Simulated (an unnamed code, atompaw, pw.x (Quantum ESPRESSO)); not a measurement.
## tungsten (W): does the PAW (atompaw) potential hold in the solid?

tungsten, PAW, made with atompaw 4.2.0.5 (PBE, scalar-relativistic). Core [Xe], reference 4f14 5d4 6s1.5 6p0.5. Waves: 6s (bound); 6s channel at 1.5 Ry; 6p (bound); 6p channel at 1.05 Ry; 5d (bound); 5d channel at 2.3 Ry; 4f (bound); 4f channel at -1.7 Ry. Local part: bessel scheme, radius 2.10 bohr. Core correction: smooth core density matched at 2.20 bohr. Augmentation charge: sinc compensation charge, radius 2.20 bohr; PAW radius 2.85 bohr; waves and projectors: bloechl.

Atomic tests: cutoffs needed: 35 Ry and 45 Ry (the cutoffs (Ry, on a coarse ladder) from which the occupation-weighted sum of valence levels, in a spherical-Bessel basis at the reference potential, stays within 10 and 1 mRy of its value at 400 Ry); ghost test: ghost state, extra bound levels that the all-electron valence spectrum of the same l lacks: p at -14.3 eV; a true bound ghost makes a file unfit for plane-wave use (spherical-Bessel basis up to 400 Ry, 20 bohr box); lowest eigenvalue of the overlap operator: 0.02 (p channel).

Crystal test: fcc W in pw.x 7.5, no spin, 14³ k-points, Fermi–Dirac smearing 0.01 Ry, cutoffs 55/550 Ry. The reference is all-electron LAPW (unnamed code) with the same functional, mesh and smearing; V0 and B0 come from Birch–Murnaghan fits to the pressures at five volumes. Errors are pseudo minus all-electron; Δ is the rms difference of the E(V) curves that follow from these fits, minima aligned, over ±6 % about the mean V0. Mesh and smearing are coarse, so the numbers serve the comparison and aren't converged zero-temperature values; the lattice is a test structure that the element need not adopt.

| V (Å³/atom) | P all-electron (GPa) | P pseudo (GPa) |
| --- | --- | --- |
| 15.654 | 15.90 | -1118.24 |
| 16.066 | 7.42 | -1061.90 |
| 16.478 | -0.06 | -1019.63 |
| 16.890 | -6.66 | -1024.98 |
| 17.302 | -12.47 | -992.55 |

All-electron: a0 = 4.039 Å (V0 = 16.47 Å³/atom), B0 = 280.9 GPa.

Pseudopotential: converged, but broken (pressure over 100 GPa off). The pressure does not cross zero within the volumes sampled, so no fit is given. The largest radius (2.85 bohr) exceeds half the bond length (2.70 bohr), so the spheres overlap, which is one possible source of error among others. The pseudo pressure rises with volume over part of the range, a mechanical instability. Note: ghost state, extra bound levels that the all-electron valence spectrum of the same l lacks: p at -14.3 eV. A true bound ghost makes a file unfit for plane-wave use. A pressure error of this size marks a broken potential; the numbers have no physical meaning.

Problem. At the middle volume, how do free energy and pressure move when the wave cutoff is lowered (ecutrho held at 550 Ry)?

Solution.

```
cutoff (Ry)  shift of F (meV/atom)  shift of P (GPa)
         25               +53702.2           -347.53
         33               +35162.3           -221.49
         44               +12437.0           -256.84
```

The run at the middle volume (104 k-points, 41 iterations) took about 61 s on one core of a shared host (AMD EPYC 9R45 96-Core Processor, 96 threads, 376 GiB, load 36).
